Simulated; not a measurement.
# GeF2: one crystal by all-electron and frozen-core methods

Does the method matter for GeF2? The same cell, functional and mesh are run with all-electron LAPW, PAW with frozen cores and all-electron PAW on datasets made for the crystal. The cell is first relaxed from a guess with PAW; it needn't be the stable phase of this composition.

Computed with an electronic-structure code (DFT PBE, scalar-relativistic, unless a step's input says otherwise).

### 1 The starting structure

Symmetry: Fm-3m, No. 225, cubic system. Conventional cell: a = 5.111 Å, b = 5.111 Å, c = 5.111 Å, α = 90.00°, β = 90.00°, γ = 90.00°. Ge (site symmetry m-3m) is surrounded by 8 F at 2.21 Å. F (site symmetry -43m) has 4 Ge at 2.21 Å as nearest neighbours.

Coordinates:

```xyz
3
Lattice="0.0000 2.5553 2.5553 2.5553 0.0000 2.5553 2.5553 2.5553 0.0000" Properties=species:S:1:pos:R:3 pbc="T T T"
Ge    0.0000    0.0000    0.0000
F     1.2777    1.2777    1.2777
F     3.8330    3.8330    3.8330
```

Atoms are numbered in the order of the input: Ge1, F2, F3.

### 2 Cell and atoms relaxed first

Contents of input.yaml:

```yaml
crystal:
  lattice:
    - [0.0, 2.5553258337, 2.5553258337]
    - [2.5553258337, 0.0, 2.5553258337]
    - [2.5553258337, 2.5553258337, 0.0]
  atoms:
    - { symbol: Ge, position: [0.0, 0.0, 0.0] }
    - { symbol: F, position: [0.25, 0.25, 0.25] }
    - { symbol: F, position: [0.75, 0.75, 0.75] }
kpoints:
  mp_grid: { grid: [11, 11, 11] }
scf:
  occupations: { method: fermi_dirac, width: 0.03 }
hamiltonian:
  xc: pbe
  pseudopotentials: { kind: paw }
output:
  forces: true
  stress: true
  write_density: true
  write_potential: true
  elf: true
  volumetric_format: npy
relax:
  f_tol: 0.005
  max_steps: 80
  cell: {}
```

Run with:

```console
dft run input.yaml --threads 1 --pin off --max-ram 3072MiB --backend cpu --events-out ev --progress --plain --runs-dir out
```

The runs that follow: All-electron LAPW; PAW with frozen cores; All-electron PAW on datasets made for the crystal.

Before running it: what results should come out? Wanted: pressure; gap; Bader charges; highest ELF.

**Answer**, as computed:

```
           quantity                                           value
           pressure  LAPW 0.02, PAW 0.00, crystal datasets 0.02 GPa
         gap (LAPW)                   3.81 eV, indirect from L to X
Bader charges (PAW)                           Ge1 +1.53, F2 -0.76 e
  highest ELF (PAW)                             0.81, 0.59 Å from F
```

In words: The pressure is within half a GPa of zero, so the volume is close to equilibrium at this level. A gap opens: 3.81 eV, indirect from L to X. It is the Kohn-Sham gap of a semilocal functional, which mostly lies below the gap found in experiment. F 2p states make 62 % of the projected weight in the top eV of the valence band. The projection holds only the free atom's occupied shells (Ge 4s, Ge 4p, F 2s, F 2p in this range). PAW lies -0.02 GPa from LAPW in pressure and less than 0.01 eV in the gap.

Run times: 4 timed runs behind this (inputs of 3 atoms) needed 11 to 21 s of wall time each, on one thread (processor not recorded). The program was a development build.
